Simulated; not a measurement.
Computed with DFT PBE, scalar-relativistic, plane waves, PAW. Settings: cutoff 420 eV, Γ-centred meshes spaced at most about 0.3 Å⁻¹ (2π included), Gaussian smearing. No spin polarisation in the final relaxations.

These are static total energies at zero pressure. All come from trial cells, and lower structures may exist.

Question: These unrelaxed guesses for BeSe are each relaxed within their symmetry. Order them by the energy at which they end, lowest first.
A.

```
Be Se
1.0
     3.22602    0.00000    0.00000
     0.00000    5.46714    0.00000
     0.00000    0.00000    5.91943
Be Se
4 4
Cartesian
  2.7919 2.3921 0.9482
  1.1789 0.3415 4.9712
  2.0471 3.0750 3.9079
  0.4341 5.1257 2.0115
  2.0471 0.3415 0.9482
  0.4341 2.3921 4.9712
  2.7919 5.1257 3.9079
  1.1789 3.0750 2.0115
```

B.

```
Be Se
1.0
     0.00000    4.52621    4.52621
     4.52621    0.00000    4.52621
     4.52621    4.52621    0.00000
Be Se
5 5
Direct
  0.75000 0.75000 0.75000
  0.11402 0.65795 0.11402
  0.11402 0.11402 0.11402
  0.65795 0.11402 0.11402
  0.11402 0.11402 0.65795
  0.88598 0.88598 0.34205
  0.88598 0.88598 0.88598
  0.34205 0.88598 0.88598
  0.88598 0.34205 0.88598
  0.25000 0.25000 0.25000
```

Answer: B (ends in F-43m, 0 meV/atom), A (ends in P4_32_12, 112 meV/atom).

Cells relaxed within their symmetry can be saddle points. The part of the Crystallography Open Database at hand lists BeSe in space group No. 216; sharing a group (F-43m) doesn't make a cell the listed structure. Some candidate types were left out of the draw beforehand, so a known form may be missing.

Run times: of two of the runs behind this (PBE cell relaxation; inputs of 8 to 10 atoms), the shorter took 22 s of wall time and the longer 69 s, on one thread of Arm Neoverse V1 or Arm Neoverse V2. Launch command: `dft run input.yaml --threads 1 --pin off --max-ram 2560MiB --backend cpu --events-out ev --progress --plain --runs-dir out`. The hosts were shared with other jobs. The program was a development build.
